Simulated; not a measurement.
**N started on a F site in rocksalt NaF, 64 atoms, charge 0**

All numbers come from an electronic-structure code (PAW, plane waves, no spin–orbit coupling) at the single k point (¼, ¼, ¼) without its symmetry partners. The atoms were relaxed with PBEsol in a fixed cell; other functionals are single points on those atoms unless said otherwise. The valence top and gap of the host come from its small cell on a dense mesh, with the band extrema sought between the mesh points, lined up by the mean potential, PBEsol gap 6.20 eV, HSE06 gap 8.50 eV, r²SCAN gap 7.15 eV.

Relaxed structure:

```
CELL_PARAMETERS angstrom
9.26000 0.00000 0.00000
0.00000 9.26000 0.00000
0.00000 0.00000 9.26000
ATOMIC_POSITIONS crystal
F 0.25020 0.99951 0.99994
F 0.25020 0.99951 0.50003
F 0.25004 0.49952 0.00002
F 0.75010 0.99946 0.00003
F 0.75013 0.99960 0.50009
F 0.75019 0.49949 0.00007
F 0.75015 0.49949 0.50003
F 0.00068 0.25010 0.00007
F 0.00200 0.25145 0.50026
F 0.99963 0.75004 0.99832
F 0.99531 0.75428 0.49873
F 0.50065 0.24913 0.00184
F 0.50477 0.24496 0.50135
F 0.49953 0.74893 0.99997
F 0.49836 0.74757 0.49980
F 0.99966 0.00143 0.24963
F 0.00060 0.99943 0.74943
F 0.99538 0.50078 0.24533
F 0.00187 0.49949 0.74822
F 0.49966 0.99955 0.25056
F 0.50061 0.99768 0.75036
F 0.49825 0.49959 0.25179
F 0.50479 0.49818 0.75463
F 0.25024 0.25146 0.25196
F 0.25142 0.24461 0.75500
F 0.24887 0.75458 0.24516
F 0.25011 0.74759 0.74801
F 0.75016 0.25022 0.25062
F 0.75185 0.24899 0.75055
F 0.74843 0.75011 0.24940
F 0.75007 0.74885 0.74946
N 0.25001 0.49968 0.50003
Na 0.00000 0.00000 0.99948
Na 0.99882 0.00148 0.49957
Na 0.99883 0.50003 0.99825
Na 0.99158 0.50382 0.49559
Na 0.50050 0.99909 0.00044
Na 0.50143 0.99767 0.50036
Na 0.50168 0.49900 0.00171
Na 0.50868 0.49537 0.50435
Na 0.25067 0.24826 0.00217
Na 0.25460 0.24110 0.50458
Na 0.24983 0.75090 0.99788
Na 0.24569 0.75798 0.49554
Na 0.75089 0.24932 0.00066
Na 0.75203 0.24812 0.50052
Na 0.74965 0.74972 0.99932
Na 0.74826 0.75100 0.49953
Na 0.24989 0.00153 0.24856
Na 0.25041 0.99757 0.75142
Na 0.24609 0.50427 0.24149
Na 0.25449 0.49481 0.75850
Na 0.74968 0.00014 0.24978
Na 0.75075 0.99890 0.75024
Na 0.74835 0.50010 0.24866
Na 0.75193 0.49905 0.75133
Na 0.00058 0.25156 0.25045
Na 0.00201 0.24974 0.74991
Na 0.99911 0.75071 0.24881
Na 0.00048 0.74910 0.74815
Na 0.49994 0.24989 0.25195
Na 0.50138 0.24822 0.75127
Na 0.49839 0.74943 0.25009
Na 0.49979 0.74757 0.74954
```

Chemical potentials μ are those of reference phases of the elements at zero temperature by the same functional (the usual solids, diamond for C, grey Sn, and the molecules H2, N2, O2, F2, Cl2, Br2 and S8).

```csv
functional,E(defect) − E(host) − Σ nμ + q·E_VBM (eV),monopole (eV),alignment (eV),formation energy at E_F = VBM (eV),moment (μB),"wall time, shared host"
PBEsol,8.82,0.00,0.00,8.82,2.0,6.3 s on NVIDIA GB200 (relaxation)
HSE06,8.73,0.00,0.00,8.73,2.0,23 s on NVIDIA GB200
r²SCAN,8.66,0.00,0.00,8.66,2.0,4.7 s on NVIDIA GB200
```

HSE06 one-electron levels near the gap (the ten most localised at most), from the host's valence top:

| level (eV) | spin | filling | atoms sharing it | element of the atom with most weight |
| --- | --- | --- | --- | --- |
| -0.14 | up | 1.00 | 20.2 | spread |
| -0.13 | up | 1.00 | 16.9 | F |
| -0.12 | down | 1.00 | 18.4 | F |
| -0.11 | up | 1.00 | 21.8 | spread |
| 1.18 | up | 1.00 | 1.5 | N |
| 1.18 | up | 1.00 | 1.5 | N |
| 2.66 | up | 1.00 | 1.4 | N |
| 3.66 | down | 1.00 | 1.5 | N |
| 6.81 | down | 0.00 | 1.7 | N |
| 6.82 | down | 0.00 | 1.7 | N |

r²SCAN one-electron levels near the gap (the ten most localised at most), from the host's valence top:

```
level (eV)  spin  filling  atoms sharing it  element of the atom with most weight
     -0.12    up     1.00              17.0                                     F
     -0.12  down     1.00              18.3                                     F
     -0.12    up     1.00              19.0                                     F
     -0.12  down     1.00              21.9                                spread
      0.90    up     1.00               1.6                                     N
      0.90    up     1.00               1.6                                     N
      2.44    up     1.00               1.4                                     N
      3.38  down     1.00               1.5                                     N
      5.11  down     0.00               1.6                                     N
      5.11  down     0.00               1.6                                     N
```

PBEsol tends to spread a hole over several anions where a hybrid would trap it on one, and single points on PBEsol atoms lack that distortion.

All elements are taken at their own reference at once; growth conditions shift these energies, within the limits that competing phases set.

One k point and a cell of this size can leave errors of several tenths of an eV in such numbers.
